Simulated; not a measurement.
Computed with DFT PBE, scalar-relativistic, plane waves, PAW. Cutoff 420 eV, Γ-centred meshes of about 0.25 Å⁻¹ or finer for metals and 0.3 Å⁻¹ for insulators (2π included), Gaussian smearing. No spin polarisation.

Temperature and zero-point effects are left out.

Two forms of Sn4GeTe2 were relaxed alike.

A.

Space group R-3m:H (No. 166). a = 4.326 Å, b = 4.326 Å, c = 40.815 Å, α = 90.00°, β = 90.00°, γ = 120.00°
```
atom  site  symmetry       x       y       z
  Sn    6c        3m  0.0000  0.0000  0.7007
  Sn    6c        3m  0.6667  0.3333  0.7550
  Ge    3a       -3m  0.0000  0.0000  0.0000
  Te    6c        3m  0.0000  0.0000  0.8723
```

B.

Space group P-42m (No. 111). a = 6.104 Å, b = 6.104 Å, c = 6.377 Å, α = 90.00°, β = 90.00°, γ = 90.00°
```json
{"atom": "Sn", "site": "4n", "symmetry": "..m", "x": "0.2892", "y": "0.2892", "z": "0.1764"}
{"atom": "Ge", "site": "1a", "symmetry": "-42m", "x": "0.0000", "y": "0.0000", "z": "0.0000"}
{"atom": "Te", "site": "2f", "symmetry": "222.", "x": "0.0000", "y": "0.5000", "z": "0.5000"}
```

Task: Which would you expect to be lower, and how large is the difference?

Result: A is lower, by 73 meV/atom. A has space group R-3m (No. 166), 31.5 Å³/atom and no gap on its mesh; B has space group P-42m (No. 111), 33.9 Å³/atom and no gap. In A, around Sn on its first site lie 3 Ge at 2.86 Å and 3 Sn at 3.34 Å; Ge has 6 Sn at 2.86 Å; around Te lie 3 Sn at 2.97 Å; 1 more site not described. In B, Sn has 1 Ge at 2.74 Å and 2 Te at 3.00 Å; Ge has 4 Sn at 2.74 Å; Te is surrounded by 4 Sn at 3.00 Å. Both come from trial cells of a structure search.

No dispersion correction is applied, so the spacing and binding between layers, chains or molecules are poorly described (R-3m), and this can change margins and order among such cells. These runs have no spin–orbit coupling, which can matter for Te. The zero gap of P-42m may come from the functional, which often closes small gaps. Cells relaxed within their symmetry can be saddle points.

Timing: of two of the runs behind this (PBE cell relaxation; inputs of 7 atoms), the shorter took 5.8 min of wall time and the longer 17 min, on one thread of Arm Neoverse V2. Launch command: `dft run input.yaml --threads 1 --pin off --max-ram 2560MiB --backend cpu --events-out ev --progress --plain --runs-dir out`. The hosts were shared, and the program was a development build.
